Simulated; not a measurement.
All numbers below come from an electronic-structure code, DFT PBE, scalar-relativistic, plane waves, PAW. Several structures of HfSi₅ were relaxed, and the powder pattern of one of them was computed from 10° to 70° in 2θ (λ = 1.5406 Å; lines under 1 % are left out).

Cu Kα1 powder pattern (kinematic, no thermal factors).
```json
{"2θ (°)": "16.91", "relative intensity": "72"}
{"2θ (°)": "21.09", "relative intensity": "100"}
{"2θ (°)": "27.41", "relative intensity": "10"}
{"2θ (°)": "32.16", "relative intensity": "37"}
{"2θ (°)": "32.39", "relative intensity": "80"}
{"2θ (°)": "34.21", "relative intensity": "3"}
{"2θ (°)": "39.16", "relative intensity": "50"}
{"2θ (°)": "42.93", "relative intensity": "28"}
{"2θ (°)": "44.38", "relative intensity": "68"}
{"2θ (°)": "44.89", "relative intensity": "31"}
{"2θ (°)": "47.66", "relative intensity": "13"}
{"2θ (°)": "51.54", "relative intensity": "21"}
{"2θ (°)": "52.36", "relative intensity": "7"}
{"2θ (°)": "52.96", "relative intensity": "4"}
{"2θ (°)": "56.58", "relative intensity": "17"}
{"2θ (°)": "59.50", "relative intensity": "11"}
{"2θ (°)": "60.11", "relative intensity": "8"}
{"2θ (°)": "61.06", "relative intensity": "6"}
{"2θ (°)": "63.33", "relative intensity": "11"}
{"2θ (°)": "63.99", "relative intensity": "2"}
{"2θ (°)": "65.55", "relative intensity": "5"}
{"2θ (°)": "66.59", "relative intensity": "5"}
{"2θ (°)": "66.72", "relative intensity": "20"}
{"2θ (°)": "67.29", "relative intensity": "13"}
{"2θ (°)": "67.80", "relative intensity": "2"}
```

Question: Which structure gives it?
A.

```
Hf Si
1.0
    -2.29862    2.29862    5.23777
     2.29862   -2.29862    5.23777
     2.29862    2.29862   -5.23777
Hf Si
1 5
Cartesian
  0.0000 0.0000 0.0000
  2.2986 0.0000 3.8213
  2.2986 0.0000 1.4164
  0.0000 2.2986 1.4164
  0.0000 2.2986 3.8213
  0.0000 0.0000 5.2378
```

B.

```
Hf Si
1.0
     0.00000    3.55437    3.55437
     3.55437    0.00000    3.55437
     3.55437    3.55437    0.00000
Hf Si
1 5
Direct
  0.50000 0.50000 0.50000
  0.87517 0.87517 0.87517
  0.37448 0.87517 0.87517
  0.25000 0.25000 0.25000
  0.87517 0.37448 0.87517
  0.87517 0.87517 0.37448
```

C.

```
Hf Si
1.0
     5.44510    0.00000    0.00000
    -2.72255    4.71560    0.00000
     0.00000    0.00000    4.10969
Hf Si
1 5
Direct
  0.00000 0.00000 0.50000
  0.50000 0.00000 0.50000
  0.00000 0.50000 0.50000
  0.50000 0.50000 0.50000
  0.33333 0.66667 0.00000
  0.66667 0.33333 0.00000
```

D.

```
Hf Si
1.0
     3.56058    0.00000    0.00000
    -1.78029    3.08356    0.00000
     0.00000    0.00000    9.56103
Hf Si
1 5
Direct
  0.66667 0.33333 0.00000
  0.00000 0.00000 0.80803
  0.66667 0.33333 0.67955
  0.00000 0.00000 0.50000
  0.66667 0.33333 0.32045
  0.00000 0.00000 0.19197
```

Answer: A. Its strongest line, at 2θ = 21.09°, has d = λ/(2 sin θ) = 4.210 Å and is the (1 0 1) reflection of the conventional I4/mmm cell with a = 4.597 Å, c = 10.476 Å. The others have their strongest lines at 42.1° (B); 28.8° (C); 40.7° (D).

The cells needn't be stable.
